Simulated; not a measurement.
Method: DFT PBE, scalar-relativistic, plane waves, PAW. All cells share a 420 eV cutoff and Γ-centred k meshes spaced at most about 0.3 Å⁻¹ (about 0.25 or finer for metals, 2π included). Spin is collinear in cells that carry moments; the others ran without spin or lost their moments.

Temperature and zero-point effects are left out.

Two relaxed structures of Na₂V₂Te₃:

A. (no moments)

```yaml
crystal:
  lattice:
    - [5.68310, 0.00000, 0.00000]
    - [0.00000, 5.68310, 0.00000]
    - [0.00000, 0.00000, 7.38111]
  atoms:
    - { symbol: Na, position: [0.00000, 0.50000, 0.50000] }
    - { symbol: Na, position: [0.50000, 0.00000, 0.50000] }
    - { symbol: V, position: [0.50000, 0.50000, 0.11849] }
    - { symbol: V, position: [0.50000, 0.50000, 0.88151] }
    - { symbol: Te, position: [0.00000, 0.50000, 0.00000] }
    - { symbol: Te, position: [0.50000, 0.00000, 0.00000] }
    - { symbol: Te, position: [0.50000, 0.50000, 0.50000] }
```

B. (parallel moments up to 2.7 μB, with smaller opposite ones on Te)

```yaml
crystal:
  lattice:
    - [4.64214, 0.00000, 0.00000]
    - [-2.32107, 4.02021, 0.00000]
    - [0.00000, 0.00000, 9.59835]
  atoms:
    - { symbol: Na, position: [0.33333, 0.66667, 0.69859] }
    - { symbol: Na, position: [0.33333, 0.66667, 0.30141] }
    - { symbol: V, position: [0.66667, 0.33333, 0.50000] }
    - { symbol: V, position: [0.00000, 0.00000, 0.00000] }
    - { symbol: Te, position: [0.00000, 0.00000, 0.50000] }
    - { symbol: Te, position: [0.66667, 0.33333, 0.17056] }
    - { symbol: Te, position: [0.66667, 0.33333, 0.82944] }
```

Question: Which would you expect to be lower, and how large is the difference?

Answer: B is lower, by 54 meV/atom. A has space group P4/mmm (No. 123), 34.1 Å³/atom and no gap on its mesh; B has space group P-6m2 (No. 187), 25.6 Å³/atom and no gap. Counting Te atoms around Na and V (those within 1.25 times the shortest such distance or 1.15 times the sum of covalent radii; a plus sign parts nearer from farther groups; a slash parts the counts of unlike sites), A has Na 2, V 5 and B has Na 3+3, V 3+2/6. Their magnetic states differ too, which can make part of the margin. The denser one is the lower, and pressure would at first widen the difference. Both come from invented guesses. The lowest form computed isn't among them: it has space group P-3m1 (No. 164), 29.1 Å³/atom and lies 40 meV/atom below the best shown.

These runs have no spin–orbit coupling, which can matter for Te. Another magnetic order may lie lower. Cells relaxed within their symmetry can be saddle points. Some structure types and database cells were kept out of the candidates from the start, so a known form may be missing.
